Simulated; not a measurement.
**Computed properties of InSe (GaSe-type monolayer)**

All numbers come from an electronic-structure code. These are computed values for a non-magnetic cell that may be hypothetical; none is a measurement.

A free-standing GaSe-type monolayer of InSe, relaxed with r2SCAN. The sheet's in-plane cell has a = 4.037 Å, b = 4.037 Å (γ = 120.0°), and its outermost atoms lie 5.32 Å apart along the normal. In has 3 Se at 2.65 Å and 1 In at 2.80 Å; Se has 3 In at 2.65 Å.

```
In Se
1.0
     4.03722    0.00000    0.00000
    -2.01861    3.49633    0.00000
     0.00000    0.00000   33.76518
In Se
2 2
Cartesian
  0.0000 2.3309 12.3981
  0.0000 2.3309 9.6019
  2.0186 1.1654 13.6605
  2.0186 1.1654 8.3395
```
The sheet repeats along a and b alone.

On this one geometry the levels give:
```csv
level,k mesh,gap (eV),kind,edges,least direct gap (eV)
LDA,12×12×1,1.35,indirect,"(-0.094, 0.177, 0) → Γ",1.44
PBE,12×12×1,1.52,indirect,K–Γ (0.75) → Γ,1.60
PBE+SOC,12×12×1,1.50,indirect,K–Γ (0.75) → Γ,1.55
r2SCAN,12×12×1,1.94,indirect,K–Γ (0.75) → Γ,2.00
HSE06,6×6×1,2.29,indirect,"(-0.094, 0.177, 0) → Γ",2.36
HSE06+SOC,6×6×1,2.27,indirect,"(-0.094, 0.177, 0) → Γ",2.30
PBE0,6×6×1,2.94,indirect,"(-0.094, 0.177, 0) → Γ",3.01
Hartree-Fock,6×6×1,7.92,indirect,"(-0.094, 0.177, 0) → Γ",7.97
```
PBE: smearing of 0.02 eV; the others have fixed occupations.
Wave cutoffs: 420 eV, 500 eV (r2SCAN).
Points off the special ones are mesh points or PBE's searched band edges, reused at the other levels. Set aside, since their points miss a band edge that the other levels read or their mesh is too coarse: LC-ωPBE.

The HSE06 gap is indirect, 2.29 eV (k = (-0.094, 0.177, 0) to Γ), below the direct gap of 2.36 eV at Γ. Spin-orbit coupling changes the PBE gap by -0.02 eV, to 1.50 eV. Spin-orbit coupling changes the HSE06 gap by -0.03 eV, to 2.27 eV.

r2SCAN covers 54 % of the step from PBE to HSE06. For gaps to 0.1 eV, spin-orbit coupling (up to 0.05 eV here) is at the margin. Direct and least gap lie within 0.04 eV at some levels, so the kind of gap isn't settled.

Only the levels marked +SOC include spin-orbit coupling.

Coordinates of k points refer to the reciprocal vectors of the primitive cell of the runs.

The meshes of the hybrids are coarse, so their gaps aren't converged to the digits shown.

Cost: 10 timed runs behind this (inputs of 4 atoms) took 11 s to 3.8 min of wall time each (median 34 s), on 2 threads of AMD EPYC 7R13 (Zen 3), plus one NVIDIA H100 GPU for 7 of the runs. Among them: LDA single point, 11 s on 2 threads; PBE band structure, 19 s on 2 threads; r2SCAN single point, 27 s on 2 threads; r2SCAN relaxation, 39 s on one NVIDIA H100 GPU, with 2 threads; PBE0 single point, 71 s on one NVIDIA H100 GPU, with 2 threads; HSE06 single point, 96 s on one NVIDIA H100 GPU, with 2 threads. The times give a sense of scale, and aren't a controlled comparison. The hosts were shared with other jobs. The program was a development build.
